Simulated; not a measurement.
HgClI (Janus 1T monolayer) was relaxed with 5 functionals in a plane-wave code, cell and atoms free, the symmetry of the start kept (meshes: PBE 12×12×1, r2SCAN 6×6×1, PBEsol 6×6×1, LDA 6×6×1, HSE06 6×6×1). Values at 0 K without nuclear motion; spin polarisation is off, and the phase may be a hypothetical one.

The PBE result:
```
CELL_PARAMETERS angstrom
4.21203 0.00000 0.00000
-2.10602 3.64773 0.00000
0.00000 0.00000 29.83338
ATOMIC_POSITIONS crystal
Hg 0.00000 0.00000 0.30620
Cl 0.33333 0.66667 0.35229
I 0.66667 0.33333 0.24654
```
The sheet repeats along a and b alone.

The sheet's in-plane cell has a = 4.212 Å, b = 4.212 Å (γ = 120.0°), and its outermost atoms lie 3.15 Å apart along the normal. Hg is surrounded by 3 Cl at 2.79 Å and 3 I at 3.01 Å; Cl is surrounded by 3 Hg at 2.79 Å; I is surrounded by 3 Hg at 3.01 Å.

Question: What lattice does HSE06 give?

Answer: a = 4.165 Å; the area differs by -2.2 % from PBE's. Hg has 3 Cl at 2.76 Å and 3 I at 2.98 Å; Cl has 3 Hg at 2.76 Å; I has 3 Hg at 2.98 Å.

Question: What lattice does r2SCAN give?

Answer: a = 4.160 Å; the area differs by -2.5 % from PBE's. Hg is surrounded by 3 Cl at 2.76 Å and 3 I at 2.99 Å; Cl is surrounded by 3 Hg at 2.76 Å; I is surrounded by 3 Hg at 2.99 Å.

Question: Held at the r2SCAN cell, what mean stress do LDA and PBE find, and does its sign point to their own minimum?

Answer: Yes. LDA -1.91 N/m, and its relaxed area is -5.5 % from r2SCAN's; PBE +0.72 N/m, and its relaxed area is +2.5 % from r2SCAN's. Compression counts positive, so a positive stress asks for a larger cell.

Wall-clock times with 3 atoms in the input: LDA single point, 8.2 s; PBE band structure, 11 s; LDA relaxation, 13 s; PBEsol relaxation, 13 s; r2SCAN relaxation, 36 s; PBE relaxation, 50 s; HSE06 relaxation, 9.4 min. They ran on 4 threads of Arm Neoverse V2. Launch command: `dft run input.yaml --threads 4 --pin off --max-ram 5529MiB --backend cpu --events-out ev --progress --plain --runs-dir out`. This isn't a like-for-like benchmark. The hosts were shared with other jobs. The program was a development build.
